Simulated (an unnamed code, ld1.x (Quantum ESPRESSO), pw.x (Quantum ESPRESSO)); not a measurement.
**F: does the ultrasoft potential hold in the solid?**

fluorine (F), ultrasoft, made with ld1.x (Quantum ESPRESSO) 7.5 (PBEsol, scalar-relativistic). Core [He], reference 2s2 2p5. Waves: 2s (bound): rcut 0.48, rcutus 0.68 bohr; 2s channel at 0.35 Ry: rcut 0.48, rcutus 0.68 bohr; 2p (bound): rcut 1.50, rcutus 1.94 bohr; 2p channel at 2.95 Ry: rcut 1.50, rcutus 1.94 bohr; 3d channel at 0.1 Ry: rcut 1.40, rcutus 1.64 bohr; 3d channel at 2.7 Ry: rcut 1.40, rcutus 1.64 bohr. Local part: all-electron potential smoothed inside 1.64 bohr (lloc = -2). Core correction: Bessel-smoothed model core inside 0.70 bohr. Augmentation charge: PSQ, inside the norm-conserving radii.

Crystal test: bcc F in pw.x 7.5, no spin, 17³ k-points, Fermi–Dirac smearing 0.01 Ry, cutoffs 120/900 Ry. The reference is all-electron LAPW (unnamed code) with the same functional, mesh and smearing; V0 and B0 come from Birch–Murnaghan fits to the pressures at five volumes. Errors are pseudo minus all-electron; Δ is the rms difference of the E(V) curves that follow from these fits, minima aligned, over ±6 % about the mean V0. Mesh and smearing are coarse, so the numbers serve the comparison and aren't converged zero-temperature values; the lattice is a test structure that the element need not adopt.

```
V (Å³/atom)  P all-electron (GPa)  P pseudo (GPa)
      8.870                  3.71            5.57
      9.104                  1.60            3.27
      9.337                 -0.18            1.29
      9.570                 -1.69           -0.40
      9.804                 -2.96           -1.81
```

All-electron: a0 = 2.651 Å (V0 = 9.31 Å³/atom), B0 = 66.5 GPa.

Pseudopotential: mean pressure error (GPa): +1.49; a0 (Å): 2.670; a0 error (%): +0.72; B0 error (%): -1.5; Δ (meV/atom): 2.9. This is a poor potential for the solid.

Problem. At the middle volume, how do free energy and pressure move when the wave cutoff is lowered (ecutrho held at 900 Ry)?

Solution.

| cutoff (Ry) | shift of F (meV/atom) | shift of P (GPa) |
| --- | --- | --- |
| 54 | +389.3 | -17.39 |
| 72 | +79.3 | -6.85 |
| 96 | +2.3 | -0.43 |

The run at the middle volume (165 k-points, 5 iterations) took about 14 s on one core of a shared host (Intel(R) Xeon(R) 6975P-C, 192 threads, 378 GiB, load 86).
